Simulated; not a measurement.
**Structure relaxation of TiSb2**

Level of theory: DFT PBE, scalar-relativistic, plane waves, PAW. Cutoff 420 eV, Γ-centred k mesh, Gaussian smearing, no spin polarisation in the final step.

The start puts TiSb2 on the rutile structure type (P4_2/mnm, No. 136), with Sb in place of O, at a guessed volume.

```
CELL_PARAMETERS angstrom
5.90516 0.00000 0.00000
0.00000 5.90516 0.00000
0.00000 0.00000 3.80352
ATOMIC_POSITIONS crystal
Ti 0.00000 0.00000 0.00000
Ti 0.50000 0.50000 0.50000
Sb 0.30600 0.30600 0.00000
Sb 0.19400 0.80600 0.50000
Sb 0.69400 0.69400 0.00000
Sb 0.80600 0.19400 0.50000
```

Cell and atoms relax at zero pressure; the relaxation can't lower the symmetry of the start. After a coarse first stage the cell is made exact in the group found at 0.06 Å.

The zero of energy is the elements' standard structures at the same level; no fitted shifts are applied.

Problem. Which crystal results?

Solution. It keeps P4_2/mnm (No. 136). The result has the rutile structure. Conventional cell: a = 6.770 Å, c = 3.621 Å. Ti is coordinated by 6 Sb at 2.71–2.75 Å; around Sb lie 3 Ti at 2.71–2.75 Å.

Space group P4_2/mnm (No. 136). a = 6.770 Å, b = 6.770 Å, c = 3.621 Å, α = 90.00°, β = 90.00°, γ = 90.00°
```tsv
atom	site	symmetry	x	y	z
Ti	2a	m.mm	0.0000	0.0000	0.0000
Sb	4f	m.2m	0.2833	0.2833	0.0000
```

Problem. What are its volume, energy, density and gap?

Solution. The volume per atom is 27.65 Å³. The density is 5.83 g/cm³ and the energy over the elements is -0.07 eV/atom. The gap on the 6×6×10 mesh is 0 eV (a metal).

The final run used a 6×6×10 mesh on its 6-atom cell and 0.10 eV smearing. The k mesh leaves about 4 meV/atom of noise in metals. Spin–orbit coupling is left out. A structure relaxed within its symmetry needn't be a true minimum. The steps took about 6 core-minutes in all.